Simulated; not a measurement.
Computed with an electronic-structure code, DFT PBE, scalar-relativistic, plane waves, PAW. Settings: cutoff 420 eV, Γ-centred meshes spaced at most about 0.3 Å⁻¹, and about 0.25 Å⁻¹ or finer for metals (2π included), Gaussian smearing. No spin polarisation.

These are static total energies at zero pressure.

Task: Which of these relaxed structures of Zn₂SiN₂ is the lowest in energy?
A.

```
Zn Si N
1.0
     1.43236    0.82697    7.74492
    -1.43236    0.82697    7.74492
     0.00000   -1.65395    7.74492
Zn Si N
2 1 2
Direct
  0.71039 0.71039 0.71039
  0.28961 0.28961 0.28961
  0.50000 0.50000 0.50000
  0.20821 0.20821 0.20821
  0.79179 0.79179 0.79179
```

B.

```
Zn Si N
1.0
     2.83888    0.00000    0.00000
    -1.41944    2.45854    0.00000
     0.00000    0.00000    7.27827
Zn Si N
2 1 2
Direct
  0.33333 0.66667 0.85290
  0.66667 0.33333 0.14710
  0.00000 0.00000 0.50000
  0.33333 0.66667 0.36193
  0.66667 0.33333 0.63807
```

C.

```
Zn Si N
1.0
     3.44304    0.00000    0.00000
    -1.72152    2.98176    0.00000
     0.00000    0.00000    5.93126
Zn Si N
2 1 2
Cartesian
  1.7215 0.9939 3.8979
  0.0000 1.9878 2.0333
  0.0000 0.0000 0.0000
  1.7215 0.9939 1.5312
  0.0000 1.9878 4.4000
```

D.

```
Zn Si N
1.0
     4.31711    0.00000    0.00000
    -2.15856    3.73873    0.00000
     0.00000    0.00000   10.58222
Zn Si N
2 1 2
Cartesian
  0.0000 2.4925 5.2911
  2.1586 1.2462 5.2911
  0.0000 0.0000 5.2911
  0.0000 0.0000 0.5512
  0.0000 0.0000 10.0310
```

Result: A. The next of these, B, lies 84 meV/atom higher. Forms: A R-3m; B P-3m1; D P6/mmm; C P-3m1. D holds N–N pairs as short as in free N₂ molecules (shortest 1.10 Å) (bonds between like non-metal atoms; other contacts aren't counted). All come from invented guesses.

No dispersion correction is applied, so the spacing and binding between layers, chains or molecules are poorly described (P6/mmm), and this can change margins and order among such cells. Cells relaxed within their symmetry can be saddle points. Some candidate types were left out of the draw beforehand, so a known form may be missing.
